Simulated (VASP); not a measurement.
## VASP 6.6.1 run: Li2S

INCAR

```
SIGMA = 0.02
EDIFFG = -5E-3
LWAVE = .FALSE.
AMIX = 0.6
LCHARG = .FALSE.
ISIF = 3
NELM = 120
GGA = CA
LREAL = .FALSE.
ISMEAR = -1
IBRION = 2
NBANDS = 10
EDIFF = 1E-7
LASPH = .TRUE.
PREC = Accurate
NSW = 40
ENCUT = 600
```

KPOINTS

```
KPOINTS created by Atomic Simulation Environment
0
Gamma
8 8 8
0 0 0
```

POSCAR

```
S  Li
 1.0000000000000000
    -0.0000000000000000    2.8528286956102171    2.8528286956102171
     2.8528286956102171   -0.0000000000000000    2.8528286956102171
     2.8528286956102171    2.8528286956102171    0.0000000000000000
 S   Li
   1   2
Cartesian
 -0.0000000000000000  0.0000000000000000  0.0000000000000000
  1.4264143478051083  1.4264143478051083  1.4264143478051083
  4.2792430434153257  4.2792430434153257  4.2792430434153257
```

The recommended LDA PAW datasets give the neutral cell 12 valence electrons.

Command

```
mpirun -np 1 vasp_std
```

OSZICAR

```
N       E                     dE             d eps       ncg     rms          rms(c)
DAV:   1     0.404533033524E+02    0.40453E+02   -0.61578E+03   580   0.127E+03
DAV:   2    -0.703792650499E+01   -0.47491E+02   -0.45298E+02   754   0.201E+02
DAV:   3    -0.129762496969E+02   -0.59383E+01   -0.59253E+01   950   0.585E+01
DAV:   4    -0.133206818390E+02   -0.34443E+00   -0.34399E+00   926   0.143E+01
DAV:   5    -0.133263229712E+02   -0.56411E-02   -0.56397E-02   836   0.185E+00    0.386E+00
DAV:   6    -0.129858086379E+02    0.34051E+00   -0.14877E+00   618   0.531E+00    0.287E+00
DAV:   7    -0.129831449338E+02    0.26637E-02   -0.92515E-02   814   0.196E+00    0.142E+00
DAV:   8    -0.129829975983E+02    0.14734E-03   -0.51905E-03   750   0.581E-01    0.339E-01
DAV:   9    -0.129828193656E+02    0.17823E-03   -0.68499E-04   754   0.142E-01    0.833E-02
DAV:  10    -0.129828494618E+02   -0.30096E-04   -0.42052E-05   696   0.497E-02    0.129E-02
...
DAV:   7    -0.130174403706E+02    0.14617E-06   -0.10585E-06   938   0.859E-03    0.232E-03
DAV:   8    -0.130174403770E+02   -0.63442E-08   -0.17359E-07   514   0.319E-03
   3 F= -.13017440E+02 E0= -.13017440E+02  d E =-.345908E-01
       N       E                     dE             d eps       ncg     rms          rms(c)
DAV:   1    -0.130176745999E+02   -0.23423E-03   -0.40534E-03   622   0.498E-01    0.111E-01
DAV:   2    -0.130174841293E+02    0.19047E-03   -0.12503E-03   668   0.234E-01    0.380E-02
DAV:   3    -0.130174744127E+02    0.97166E-05   -0.29417E-05   740   0.538E-02    0.204E-02
DAV:   4    -0.130174725970E+02    0.18157E-05   -0.70768E-06  1034   0.173E-02    0.571E-03
DAV:   5    -0.130174726102E+02   -0.13206E-07   -0.92507E-07   686   0.888E-03
   4 F= -.13017473E+02 E0= -.13017473E+02  d E =-.346230E-01
```

From OUTCAR

```
k-points           NKPTS =     29   k-points in BZ     NKDIM =     29   number of bands    NBANDS=     10

   NELECT =      12.0000    total number of electrons

   dimension x,y,z NGX =    32 NGY =   32 NGZ =   32
   dimension x,y,z NGXF=    64 NGYF=   64 NGZF=   64

  energy-cutoff  :      600.00
  volume of cell :       43.00
      direct lattice vectors                 reciprocal lattice vectors
    -0.000000000  2.780674371  2.780674371    -0.179812496  0.179812496  0.179812496
     2.780674371 -0.000000000  2.780674371     0.179812496 -0.179812496  0.179812496
     2.780674371  2.780674371  0.000000000     0.179812496  0.179812496 -0.179812496

 k-points in reciprocal lattice and weights: KPOINTS created by Atomic Simulation Env
   0.00000000  0.00000000  0.00000000       0.002
   0.12500000  0.00000000  0.00000000       0.016
   0.25000000  0.00000000  0.00000000       0.016
   0.37500000  0.00000000  0.00000000       0.016
   0.50000000  0.00000000  0.00000000       0.008
   0.12500000  0.12500000  0.00000000       0.012
   0.25000000  0.12500000  0.00000000       0.047
   0.37500000  0.12500000  0.00000000       0.047
   ...

 E-fermi :   2.3724

 k-point     1 :       0.0000    0.0000    0.0000
  band No.  band energies     occupation
      1     -41.2280      2.00000
      2     -41.1636      2.00000
      3      -9.3142      2.00000
      4       1.8580      2.00000
      5       1.8580      2.00000
      6       1.8580      2.00000
      7       6.3094      0.00000
      8       7.8935      0.00000
      9       7.8935      0.00000
     10       7.8935      0.00000

 k-point     2 :       0.1250    0.0000    0.0000
  band No.  band energies     occupation
      1     -41.2254      2.00000
      2     -41.1662      2.00000
      3      -9.2509      2.00000
      4       1.1930      2.00000
      5       1.7552      2.00000
      6       1.7552      2.00000
      7       6.7349      0.00000
      8       8.1501      0.00000
      9       8.1501      0.00000
     10       8.3309      0.00000

 k-point     3 :       0.2500    0.0000    0.0000
  band No.  band energies     occupation
      1     -41.2180      2.00000
      2     -41.1727      2.00000
      3      -9.0868      2.00000
      4      -0.0102      2.00000
      5       1.5360      2.00000
      6       1.5360      2.00000
      7       7.3687      0.00000
      8       8.4980      0.00000
      9       8.4980      0.00000
     10       9.3401      0.00000

 k-point     4 :       0.3750    0.0000    0.0000
  band No.  band energies     occupation
      1     -41.2071      2.00000
      2     -41.1826      2.00000
      3      -8.9036      2.00000
      4      -0.9633      2.00000
      5       1.3480      2.00000
      6       1.3480      2.00000
      7       7.9057      0.00000
      8       8.3854      0.00000
      9       8.3854      0.00000
     10      10.1428      0.00000

 k-point     5 :       0.5000    0.0000    0.0000
  band No.  band energies     occupation
      1     -41.1947      2.00000
      2     -41.1945      2.00000
      3      -8.8208      2.00000
      4      -1.3201      2.00000
      5       1.2772      2.00000
      6       1.2772      2.00000
      7       8.1419      0.00000
      8       8.2601      0.00000
      9       8.2601      0.00000
     10      10.4146      0.00000

 ...

  Total        0.0029693      0.0029693      0.0029693     -0.0000000      0.0000000     -0.0000000
  in kB        0.1106344      0.1106344      0.1106344     -0.0000000      0.0000000     -0.0000000
  external PRESSURE =       0.1106344 kB  Pullay stress =       0.0000000 kB

 POSITION                                       TOTAL-FORCE (eV/Angst)
 -----------------------------------------------------------------------------------
      5.56135      5.56135      5.56135         0.000000      0.000000      0.000000
      1.39034      1.39034      1.39034        -0.000000     -0.000000     -0.000000
      4.17101      4.17101      4.17101        -0.000000      0.000000      0.000000
 -----------------------------------------------------------------------------------
    total drift:                               -0.000000      0.000000      0.000000

  FREE ENERGIE OF THE ION-ELECTRON SYSTEM (eV)
  ---------------------------------------------------
  free  energy   TOTEN  =       -13.0174726102 eV

  energy  without entropy=      -13.0174726102  energy(sigma->0) =      -13.01747261
```

| ionic step | ΔE (meV/atom) | volume (Å³) | largest force (eV/Å) | pressure (GPa) | electronic steps |
| --- | --- | --- | --- | --- | --- |
| 1 | 0.0 | 46.44 | 0.000 | -3.03 | 12 |
| 2 | -9.2 | 44.50 | 0.000 | -1.47 | 8 |
| 3 | -11.5 | 43.11 | 0.000 | -0.11 | 8 |
| 4 | -11.5 | 43.00 | 0.000 | 0.01 | 5 |

It converged. Results: relaxed cell vector lengths 3.932, 3.932, 3.932 Å; relaxed cell volume 43.00 Å³.

On sound settings the LDA relaxation ends at 43.00 Å³.

The run took about 32 s on one core of a shared host (Intel Xeon Platinum 8488C) and held 0.16 GiB at most.
